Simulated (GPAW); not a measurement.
RuN: phonons with PBE

The system is RuN.

```xyz
2
Lattice="0.0000 2.2548 2.2548 2.2548 0.0000 2.2548 2.2548 2.2548 0.0000" Properties=species:S:1:pos:R:3 pbc="T T T"
Ru    2.2548    2.2548    2.2548
N     0.0000    0.0000    0.0000
```

The cell comes from a database or a generator and needn't be the stable form of this composition.

```json
{"Program": "GPAW 26.7.0", "Task": "phonons", "Functional": "PBE", "Potentials or basis": "GPAW PAW data sets (gpaw-data 1.2.1)", "Cutoff": "680 eV", "Basis": "pw", "k mesh": "10 × 10 × 10", "Occupations": "fermi-dirac, width 0.05 eV", "Spin": "no spin polarisation", "Maxiter": "150", "Convergence": "density=1e-06 eigenstates=1e-09", "Supercell": "1 × 1 × 1", "Supercell k mesh": "10 × 10 × 10", "Displacement": "0.01", "Relaxed first": "cell", "Ecut relax": "800"}
```

The relaxed volume is 9.93 Å³/atom and the relaxed cell is a = 3.040 Å, b = 3.040 Å, c = 3.040 Å, α = 60.00°, β = 60.00°, γ = 60.00°. The space group after relaxing (to 0.05 Å) is Fm-3m (No. 225). The pressure after relaxing is 0.0 GPa and the band gap on the k mesh is none (metal or under the smearing width). The highest phonon frequency at Γ is 0 cm⁻¹. The most unstable mode is 332i cm⁻¹.

Final structure:
```
Ru N
1.0
     0.00000    2.14967    2.14967
     2.14967    0.00000    2.14967
     2.14967    2.14967    0.00000
Ru N
1 1
Direct
  0.50000 0.50000 0.50000
  0.00000 0.00000 0.00000
```

Levels at points of the mesh, in eV from the Fermi level:
```csv
k point,band 7,band 8,band 9,band 10,band 11,band 12,band 13,band 14
"(0.00, 0.00, 0.00)",-3.13,-3.13,-2.54,-2.54,-2.54,-2.09,-2.09,4.09
"(0.50, 0.50, 0.00)",-5.23,-3.67,-3.67,-0.97,-0.05,-0.05,1.54,8.50
"(0.50, 0.50, 0.50)",-6.93,-6.93,-0.81,-0.81,0.38,4.60,4.60,5.58
```

Phonon frequencies in cm⁻¹ (negative: imaginary):
```tsv
q point	frequencies
(0.000, 0.000, 0.000)	-332 -332 -332 0 0 0
```

Run time: 2.8 min on 1 thread of Intel(R) Xeon(R) Platinum 8375C CPU @ 2.90GHz (Ice Lake), with other jobs on the host, peak memory 0.37 GiB.

Caveat: the cutoff is short for stress and forces, so pressures can be off by a GPa or more; some modes are imaginary.
